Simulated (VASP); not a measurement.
The system is InHg.

```
In Hg
1.0
     0.00000    2.97250    2.97250
     2.97250    0.00000    2.97250
     2.97250    2.97250    0.00000
In Hg
1 1
Direct
  0.00000 0.00000 0.00000
  0.50000 0.50000 0.50000
```

The cell was built by a generator and needn't be a form met in nature.

| Property | Result |
| --- | --- |
| Program | VASP 6.6.1 |
| Task | relaxation of cell and atoms |
| Functional | RPBE |
| Potentials or basis | VASP PAW PBE potentials, release 64 (In_d, Hg) |
| Cutoff | 600 eV |
| k mesh | 8 × 8 × 8 |
| Occupations | methfessel-paxton, width 0.2 eV |
| Spin | no spin polarisation |

At the start: pressure 5.5 GPa; volume 26.26 Å³/atom.

Problem. Where does the relaxation end?

Solution. Over 4 steps the energy falls by 73.2 meV/atom and the volume is 31.30 Å³/atom (+19.2 %); space group Fm-3m (No. 225, to 0.05 Å).

Step by step:
```
step  energy change (eV)  largest force (eV/Å)  pressure (GPa)  volume (Å³)
   1              0.0000                0.0000            5.49        52.53
   2             -0.1357                0.0000            1.21        59.67
   3             -0.1462                0.0000            0.16        62.18
   4             -0.1464                0.0000            0.01        62.60
```

Final structure:
```yaml
crystal:
  lattice:
    - [0.00000, 3.15143, 3.15143]
    - [3.15143, 0.00000, 3.15143]
    - [3.15143, 3.15143, 0.00000]
  atoms:
    - { symbol: In, position: [0.00000, 0.00000, 0.00000] }
    - { symbol: Hg, position: [0.50000, 0.50000, 0.50000] }
```

Caveat: the volume moved by over 15 % at a fixed basis, so the end points are rough; the PAW data sets were made with another functional, which shifts forces and pressure a little.

Cost: the RPBE cell relaxation behind this (2 atoms in its input) took 68 s of wall time on one MPI rank of Intel Xeon Platinum 8488C (Sapphire Rapids). The command was `mpirun -np 1 vasp_std > vasp.out`. The host was shared with other jobs, which can slow a run.
